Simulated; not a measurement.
All numbers below come from DFT PBE, scalar-relativistic, plane waves, PAW. Settings: cutoff 420 eV, Γ-centred meshes spaced at most about 0.3 Å⁻¹, and about 0.25 Å⁻¹ or finer for metals (2π included), Gaussian smearing. No spin polarisation in the final relaxations.

Temperature and zero-point effects are left out.

Compare these two cells of Al3Ni2, each relaxed at this level.

A.

```cif
data_structure
_symmetry_space_group_name_H-M 'P6_3/mmc'
_symmetry_Int_Tables_number 194
_cell_length_a 2.7774
_cell_length_b 2.7774
_cell_length_c 20.5847
_cell_angle_alpha 90.000
_cell_angle_beta 90.000
_cell_angle_gamma 120.000
_cell_volume 137.51
loop_
_atom_site_label
_atom_site_type_symbol
_atom_site_symmetry_multiplicity
_atom_site_Wyckoff_symbol
_atom_site_fract_x
_atom_site_fract_y
_atom_site_fract_z
_atom_site_occupancy
Al1 Al 4 f 0.33333 0.66667 0.13561 1
Al2 Al 2 d 0.33333 0.66667 0.75000 1
Ni1 Ni 4 f 0.33333 0.66667 0.95246 1
```

B.

```cif
data_structure
_symmetry_space_group_name_H-M 'P6_3/mmc'
_symmetry_Int_Tables_number 194
_cell_length_a 2.7922
_cell_length_b 2.7922
_cell_length_c 19.7437
_cell_angle_alpha 90.000
_cell_angle_beta 90.000
_cell_angle_gamma 120.000
_cell_volume 133.31
loop_
_atom_site_label
_atom_site_type_symbol
_atom_site_symmetry_multiplicity
_atom_site_Wyckoff_symbol
_atom_site_fract_x
_atom_site_fract_y
_atom_site_fract_z
_atom_site_occupancy
Al1 Al 4 f 0.33333 0.66667 0.05917 1
Al2 Al 2 c 0.33333 0.66667 0.25000 1
Ni1 Ni 4 f 0.33333 0.66667 0.84637 1
```

Task: Which arrangement of the elements on these sites is preferred, and by what margin?

Result: B is lower, by 247 meV/atom. The two share one framework of sites and differ in which element sits where. A has Al and Ni ordered on hcp sites, space group P6_3/mmc (No. 194), 13.8 Å³/atom and no gap on its mesh; B has Al and Ni ordered on hcp sites, space group P6_3/mmc (No. 194), 13.3 Å³/atom and no gap. Counting all near atoms (those within 1.25 times the shortest distance at each site; a plus sign parts nearer from farther groups; a slash parts the counts of unlike sites), A has Al 12/3+9, Ni 12 and B has Al 3+9/6+6, Ni 6+6. The denser one is the lower, and pressure would at first widen the difference. In A, Al on a site of symmetry 3m is surrounded by 3 Ni at 2.42 Å and 9 Al at 2.78–2.85 Å; Al on a site of symmetry -6m2 has 12 Al at 2.78–2.85 Å; around Ni lie 3 Al at 2.42 Å, 3 Ni at 2.53 Å and 6 Ni at 2.78 Å. In B, around Al on a site of symmetry 3m lie 3 Ni at 2.47 Å and 9 Al at 2.79–2.84 Å; Al on a site of symmetry -6m2 is surrounded by 6 Ni at 2.49 Å and 6 Al at 2.79 Å; Ni is surrounded by 6 Al at 2.47–2.49 Å and 6 Ni at 2.79 Å. Both come from invented guesses.

Trial moments died out on the coarse mesh in P6_3/mmc; another magnetic start might hold. Cells relaxed within their symmetry can be saddle points.

Wall times with 10 atoms in the input, where recorded: PBE single point (2 runs), 6.2 to 6.9 s each; PBE cell relaxation (2 runs), 62 to 83 s each. They ran on one thread of Intel Xeon 6975P-C (Granite Rapids). Launch command: `dft run input.yaml --threads 1 --pin off --max-ram 2560MiB --backend cpu --events-out ev --progress --plain --runs-dir out`. Each time covers all that its run computed. The hosts were shared, and the program was a development build.
